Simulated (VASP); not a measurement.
A run of VASP 6.6.1:

The input INCAR:

```
SYSTEM = PbBrCl
  ALGO = Fast
  DIPOL = 0.5 0.5 0.500
  EDIFF = 1E-6
  ENCUT = 520
  GGA = PE
  IDIPOL = 3
  ISIF = 2
  ISMEAR = 0
  IVDW = 12
  LASPH = .True.
  LCHARG = .False.
  LDIPOL = .True.
  LREAL = .False.
  LWAVE = .False.
  NBANDS = 21
  NELM = 80
  PREC = Accurate
  SIGMA = 0.1
```

The input KPOINTS:

```
k-points
0
Gamma
  6 6 1
  0 0 0
```

The input POSCAR:

```
PbBrCl
1.0
    3.3214817600      0.0000000000      0.0000000000
   -1.6607408800      2.8764875824      0.0000000000
    0.0000000000      0.0000000000     32.0000000000
Pb Cl Br
1 1 1
Direct
    0.0000000000      0.0000000000      0.5000000000
    0.3333333333      0.6666666667      0.5487231166
    0.3333333333      0.6666666667      0.4512768834
```

Potentials or basis: VASP PAW PBE potentials, release 64 (Pb_d, Cl, Br).

The run is started by

```bash
$ cat potpaw_PBE.64/Pb_d/POTCAR potpaw_PBE.64/Cl/POTCAR potpaw_PBE.64/Br/POTCAR > POTCAR
$ mpirun -np 1 vasp_std > vasp.out
```

Hardware: 1 thread of Intel(R) Xeon(R) Platinum 8375C CPU @ 2.90GHz (Ice Lake), with other jobs on the host.

**Question.** Estimate the wall time of this run.

**Answer.** Run time: 2.5 min on 1 thread of Intel(R) Xeon(R) Platinum 8375C CPU @ 2.90GHz (Ice Lake), on a shared host, peak memory 0.44 GiB. Counts: scf iterations 23, k points 7.
